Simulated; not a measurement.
What DFT gives for CdC₂S₂N₂

```xyz
7
Lattice="0.0000 4.0248 0.0000 5.4159 -2.0124 0.0000 0.5897 0.0000 -6.3805" Properties=species:S:1:pos:R:3 pbc="T T T"
C     3.2694    0.0000   -4.9379
C     2.7362    2.0124   -1.4426
Cd    0.0000    0.0000    0.0000
N     4.3709    0.0000   -5.3354
N     1.6347    2.0124   -1.0451
S     1.7742    0.0000   -4.3247
S     4.2313    2.0124   -2.0558
```

Level: r2SCAN, no spin polarisation; 500 eV; 7×7×4 Γ-centred mesh; fermi-dirac occupations (width 0.0104 eV); the program, fixed geometry.

- Band edges: Within 0.7 eV of the edges, the states project mainly on S p (68 %) and N p (27 %) below the gap and on Cd s (42 %), C p (17 %) and N p (15 %) above it.
- Stress: The pressure is 1.5 GPa (compression positive), so with the atoms held at these fractions the cell would first expand; the forces are large, so a full relaxation may end otherwise. The principal stresses -2.0, 1.6, 5.0 GPa differ, so its shape would change too.
- Forces: The largest is on S6 (and as large on other atoms): 1.18 eV/Å, components (-0.51, 0.00, 1.07). It makes 138° with the line to a nearest neighbour, C1 at 1.62 Å, pointing away from it.
- Formation energy: 0.14 eV an atom against the elements' usual phases (free molecules for gases, crystals otherwise, with no correction for O₂ or N₂), so at this geometry it isn't bound against them. Relaxing would lower it.
- Electronic structure: The gap is 3.42 eV, indirect (the least direct gap found is 3.53 eV).

Origin: a known structure type with other elements, at an estimated volume, so it need not be a known compound.

Timing: the run behind this (7 atoms in its input) took 2.5 min on one thread (processor not recorded). The program was a development build.
